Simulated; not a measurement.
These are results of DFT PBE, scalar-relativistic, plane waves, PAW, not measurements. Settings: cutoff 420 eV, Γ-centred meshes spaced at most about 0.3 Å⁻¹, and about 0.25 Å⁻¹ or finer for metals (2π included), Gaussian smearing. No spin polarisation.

All energies are static (0 K, no zero-point motion).

Two relaxed structures of Cu4Bi2S:

A.

```cif
data_structure
_symmetry_space_group_name_H-M 'P-3m1'
_symmetry_Int_Tables_number 164
_cell_length_a 4.1186
_cell_length_b 4.1186
_cell_length_c 9.1369
_cell_angle_alpha 90.000
_cell_angle_beta 90.000
_cell_angle_gamma 120.000
_cell_volume 134.22
loop_
_atom_site_label
_atom_site_type_symbol
_atom_site_symmetry_multiplicity
_atom_site_Wyckoff_symbol
_atom_site_fract_x
_atom_site_fract_y
_atom_site_fract_z
_atom_site_occupancy
Cu1 Cu 2 d 0.33333 0.66667 0.95792 1
Cu2 Cu 2 c 0.00000 0.00000 0.12961 1
Bi1 Bi 2 d 0.33333 0.66667 0.28795 1
S1 S 1 b 0.00000 0.00000 0.50000 1
```

B.

```cif
data_structure
_symmetry_space_group_name_H-M 'F-43m'
_symmetry_Int_Tables_number 216
_cell_length_a 8.3296
_cell_length_b 8.3296
_cell_length_c 8.3296
_cell_angle_alpha 90.000
_cell_angle_beta 90.000
_cell_angle_gamma 90.000
_cell_volume 577.93
loop_
_atom_site_label
_atom_site_type_symbol
_atom_site_symmetry_multiplicity
_atom_site_Wyckoff_symbol
_atom_site_fract_x
_atom_site_fract_y
_atom_site_fract_z
_atom_site_occupancy
Cu1 Cu 16 e 0.39850 0.39850 0.10150 1
Bi1 Bi 4 d 0.25000 0.25000 0.75000 1
Bi2 Bi 4 b 0.50000 0.00000 0.00000 1
S1 S 4 c 0.25000 0.25000 0.25000 1
```

**Question.** Which is lower in energy, and by how much?

**Answer.** A is lower, by 62 meV/atom. A has space group P-3m1 (No. 164), 19.2 Å³/atom and no gap on its mesh; B has space group F-43m (No. 216), 20.6 Å³/atom and no gap. Counting Bi or Cu atoms around S (for each partner element, those within 1.25 times its shortest distance or 1.15 times the sum of covalent radii, where it is the nearest in units of that sum or under 1.3; the shortest distance is added where it exceeds 1.18 times the sum of covalent radii), A has S 6 from 3.1 Å and B has S 4. The denser one is the lower, and pressure would at first widen the difference. Even the lower one lies +0.10 eV/atom against the reference forms of the elements (uncorrected), so neither is stable at this level. In A, Cu on its first site is surrounded by 6 Cu at 2.50–2.51 Å, 3 Cu at 2.85 Å, 1 Bi at 3.02 Å and 3 Bi at 3.27 Å; Bi has 3 Cu at 2.78 Å, 1 Cu at 3.02 Å, 3 S at 3.07 Å and 3 Cu at 3.27 Å; S is surrounded by 6 Bi at 3.07 Å and 2 Cu at 3.38 Å; 1 more site not described. In B, Cu has 1 S at 2.14 Å, 3 Cu at 2.39 Å, 6 Bi at 3.41–3.53 Å and 3 Cu at 3.50 Å; Bi on its first site has 12 Cu at 3.41 Å and 4 Bi at 3.61 Å; S has 4 Cu at 2.14 Å and 4 Bi at 3.61 Å; 1 more site not described. Both come from invented guesses.

Spin–orbit coupling, which can matter for Bi, is left out. No Hubbard U is applied to the 3d shell of Cu. Cells relaxed within their symmetry can be saddle points.
